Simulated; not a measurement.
Cd₂Te: start and end of a relaxation

Recipe of this trial structure of Cd₂Te: species swapped into a database cell of TaS2 (R3m, No. 160), with Te on the Ta sites and Cd on the S sites. Lengths were set from tabulated atomic sizes, so they are only a guess.

start.cif

```cif
data_structure
_symmetry_space_group_name_H-M 'R3m:H'
_symmetry_Int_Tables_number 160
_cell_length_a 3.6338
_cell_length_b 3.6338
_cell_length_c 20.6702
_cell_angle_alpha 90.000
_cell_angle_beta 90.000
_cell_angle_gamma 120.000
_cell_volume 236.38
loop_
_atom_site_label
_atom_site_type_symbol
_atom_site_symmetry_multiplicity
_atom_site_Wyckoff_symbol
_atom_site_fract_x
_atom_site_fract_y
_atom_site_fract_z
_atom_site_occupancy
Cd1 Cd 3 a 0.33333 0.66667 0.24847 1
Cd2 Cd 3 a 0.33333 0.66667 0.08511 1
Te1 Te 3 a 0.00000 0.00000 0.16675 1
```

These are results of DFT PBE, scalar-relativistic, plane waves, PAW, not measurements. Cutoff 420 eV, Gaussian smearing, Γ-centred meshes. Cell and atoms relax first on a coarse mesh, the cell is then made exact in the group found at 0.06 to 0.08 Å, and last on a converged mesh; the steps can't lower the symmetry of their start. No spin polarisation.

end.cif

```cif
data_structure
_symmetry_space_group_name_H-M 'R3m:H'
_symmetry_Int_Tables_number 160
_cell_length_a 4.3583
_cell_length_b 4.3583
_cell_length_c 15.9846
_cell_angle_alpha 90.000
_cell_angle_beta 90.000
_cell_angle_gamma 120.000
_cell_volume 262.95
loop_
_atom_site_label
_atom_site_type_symbol
_atom_site_symmetry_multiplicity
_atom_site_Wyckoff_symbol
_atom_site_fract_x
_atom_site_fract_y
_atom_site_fract_z
_atom_site_occupancy
Cd1 Cd 3 a 0.33333 0.66667 0.27828 1
Cd2 Cd 3 a 0.33333 0.66667 0.05645 1
Te1 Te 3 a 0.00000 0.00000 0.16560 1
```

The symmetry stays R3m (No. 160). The volume per atom grows by 11.2 %, from 26.3 to 29.2 Å³. The shortest distance goes from 2.69 Å (Cd–Te) to 3.06 Å (Cd–Te). The ratio c/a of the conventional cell changes by a factor of 0.64.

| Property | Result |
| --- | --- |
| Volume per atom | 29.22 Å³ |
| Density | 6.68 g/cm³ |
| Formation energy | −0.09 eV/atom |
| Gap on the 12×12×12 mesh of the 3-atom cell | 0 eV (a metal) |

Energies over the elements count from the elements' standard structures at the same level, with no fitted energy shifts.

The last run used Gaussian smearing of 0.10 eV. These runs have no spin–orbit coupling, which can matter for Te. The reference form of Te is held partly by dispersion forces, which this level lacks. A structure relaxed within its symmetry needn't be a true minimum. Another cell of the same search, in P-3m1, lies 43 meV/atom lower, so this cell isn't the stable form at this level.

Run times: 3 of the runs behind this (PBE cell relaxation; inputs of 3 atoms) needed 72 s to 3 min of wall time each, on one thread of Intel Xeon at 2.7 GHz. Launch command: `dft run input.yaml --threads 1 --pin off --max-ram 2560MiB --backend cpu --events-out ev --progress --plain --runs-dir out`. The hosts were shared, so the times are rough. The program was a development build.
